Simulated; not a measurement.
Level of theory: DFT PBE, scalar-relativistic, plane waves, PAW. Cutoff 420 eV, Γ-centred meshes of about 0.25 Å⁻¹ or finer for metals and 0.3 Å⁻¹ for insulators (2π included), Gaussian smearing. No spin polarisation.

All energies are static (0 K, no zero-point motion).

Two forms of Mg₆ZrN were relaxed alike.

A.

```
CELL_PARAMETERS angstrom
3.23407 0.00000 0.00000
0.00000 3.23407 0.00000
0.00000 0.00000 30.97922
ATOMIC_POSITIONS crystal
Mg 0.50000 0.00000 0.60760
Mg 0.00000 0.50000 0.53579
Mg 0.00000 0.50000 0.39240
Mg 0.50000 0.00000 0.46421
Mg 0.00000 0.50000 0.82169
Mg 0.50000 0.00000 0.75091
Mg 0.00000 0.50000 0.67936
Mg 0.00000 0.50000 0.10965
Mg 0.50000 0.00000 0.89036
Mg 0.50000 0.00000 0.17830
Mg 0.00000 0.50000 0.24909
Mg 0.50000 0.00000 0.32064
Zr 0.00000 0.50000 0.96451
Zr 0.50000 0.00000 0.03549
N 0.00000 0.50000 0.03676
N 0.50000 0.00000 0.96324
```

B.

```
CELL_PARAMETERS angstrom
-1.59265 1.59265 15.87563
1.59265 -1.59265 15.87563
1.59265 1.59265 -15.87563
ATOMIC_POSITIONS crystal
Mg 0.14269 0.14269 0.00000
Mg 0.71390 0.71390 0.00000
Mg 0.28610 0.28610 0.00000
Mg 0.85732 0.85732 0.00000
Mg 0.57272 0.57272 0.00000
Mg 0.42728 0.42728 0.00000
Zr 0.00000 0.00000 0.00000
N 0.50000 0.50000 0.00000
```

Question: Which would you expect to be lower, and how large is the difference?

Answer: A is lower, by 58 meV/atom. A has space group P4/nmm (No. 129), 20.3 Å³/atom and no gap on its mesh; B has space group I4/mmm (No. 139), 20.1 Å³/atom and no gap. Counting Mg or Zr atoms around N (for each partner element, those within 1.25 times its shortest distance or 1.15 times the sum of covalent radii, where it is the nearest in units of that sum or under 1.3; a plus sign parts groups by distance over the sum of covalent radii), A has N 5+1 and B has N 4+2. In A, around Mg on its first site lie 12 Mg at 3.19–3.23 Å; Zr is surrounded by 5 N at 2.24–2.29 Å, 8 Zr at 3.17–3.23 Å and 4 Mg at 3.24 Å; N has 5 Zr at 2.24–2.29 Å and 1 Mg at 2.26 Å; 5 more sites not described. In B, Mg on its first site is surrounded by 12 Mg at 3.16–3.19 Å; Zr has 4 N at 2.25 Å, 4 Zr at 3.19 Å and 8 Mg at 3.23 Å; around N lie 4 Zr at 2.25 Å and 2 Mg at 2.31 Å; 2 more sites not described. Both come from trial cells of a structure search.

Trial moments fell under 0.15 μB along the way in P4/nmm and I4/mmm; another start might hold them. With atoms moved at random, A came back. B had no clear such test and can be a saddle point.

Wall-clock times, where recorded: PBE single point (2 runs, 8 to 16 atoms), 44 to 61 s each on one thread; PBE cell relaxation (2 runs, 8 to 16 atoms), 2.3 to 5 min each on one thread; PBE phonon run, 30 min on 3 threads. They ran on Intel Xeon Platinum 8375C (Ice Lake). Launch command of the longest: `dft run input.yaml --threads 3 --pin off --max-ram 7680MiB --backend cpu --events-out ev --progress --plain --runs-dir out`. This isn't a like-for-like benchmark. The hosts were shared with other jobs. The program was a development build.
